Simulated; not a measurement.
LaYN2, ordered on the wurtzite lattice (P3m1) with 8 atoms a cell, relaxed with r2SCAN. It is trigonal, P3m1 (No. 156); a = 4.090 Å, c = 10.788 Å in the conventional setting, 19.54 Å³ an atom. Around Y lie 4 N at 2.25–2.37 Å; around La lie 4 N at 2.39–2.61 Å; around Y lie 5 N at 2.30–2.60 Å; around La lie 4 N at 2.39–2.54 Å; around N lie 4 Y at 2.25–2.37 Å; around N lie 4 La at 2.39–2.61 Å; around N lie 1 Y at 2.30 Å and 3 La at 2.39 Å; around N lie 4 Y at 2.37–2.60 Å and 1 La at 2.54 Å.

```
Y La N
1.0
     4.09036    0.00000    0.00000
    -2.04518    3.54236    0.00000
     0.00000    0.00000   10.78766
Y La N
2 2 4
Cartesian
  0.0000 2.3616 -0.0619
  2.0452 1.1808 2.3684
  0.0000 2.3616 5.0552
  2.0452 1.1808 8.0175
  0.0000 2.3616 2.1839
  0.0000 2.3616 7.6689
  2.0452 1.1808 4.6674
  2.0452 1.1808 10.5543
```

4 runs of the program on this cell differ in the functional (and in the settings that go with it). Levels are in eV from each run's valence top; v1 is the last filled band, c1 the first empty one.

Run A, mean stress -1.0 GPa (compression positive):
```
point     v2     v1    c1    c2
    Γ  -0.91  -0.74  2.40  3.92
    M  -0.76  -0.42  2.93  3.47
    K  -0.77   0.00  2.42  2.63
    A  -1.44  -1.37  2.82  3.17
    L  -0.79  -0.47  3.17  3.48
    H  -0.58  -0.09  2.49  2.66
```

Run B, mean stress 0.0 GPa (compression positive):
```
point     v2     v1    c1    c2
    Γ  -0.86  -0.81  1.74  2.99
    M  -0.81  -0.44  2.17  2.66
    K  -0.82   0.00  1.75  1.95
    A  -1.39  -1.36  2.09  2.42
    L  -0.82  -0.48  2.38  2.65
    H  -0.63  -0.09  1.82  1.97
```

Run C, mean stress +0.6 GPa (compression positive):
```
point     v2     v1    c1    c2
    Γ  -0.81  -0.76  1.41  2.64
    M  -0.78  -0.41  1.90  2.37
    K  -0.84   0.00  1.50  1.71
    A  -1.36  -1.32  1.79  2.10
    L  -0.78  -0.45  2.10  2.36
    H  -0.64  -0.09  1.57  1.72
```

Run D, mean stress -0.9 GPa (compression positive):
```
point     v2     v1    c1    c2
    Γ  -0.92  -0.71  3.09  4.63
    M  -0.74  -0.42  3.65  4.20
    K  -0.78   0.00  3.13  3.34
    A  -1.45  -1.37  3.52  3.87
    L  -0.79  -0.47  3.90  4.21
    H  -0.58  -0.09  3.21  3.38
```

Task: Match the runs to PBE, r2SCAN, HSE06, PBE0.

Result: A is HSE06, B is r2SCAN, C is PBE, D is PBE0. In order of the gap: PBE 1.41, r2SCAN 1.74, HSE06 2.40, PBE0 3.09 eV. The stress vanishes for r2SCAN, which relaxed the cell.

The cell comes from a prototype generator: it can be a known phase or a hypothetical one. Spin polarisation is off.

The runs are scalar-relativistic, without spin-orbit coupling.

The program warns that its thresholds are loose for a hybrid's stress.

The meshes of the hybrids are coarse, so their gaps aren't converged to the digits shown.

Wall times with 8 atoms in the input: PBE band structure, 23 s; r2SCAN single point, 30 s; PBE relaxation, 47 s; r2SCAN relaxation, 51 s; HSE06 single point, 2.9 min; PBE0 single point, 3 min. They ran on 4 threads of Arm Neoverse V1. Launch command: `dft run input.yaml --threads 4 --pin off --max-ram 6451MiB --backend cpu --events-out ev --progress --plain --runs-dir out`. The times give a sense of scale, and aren't a controlled comparison. The hosts were shared, so the times are rough. The program was a development build.
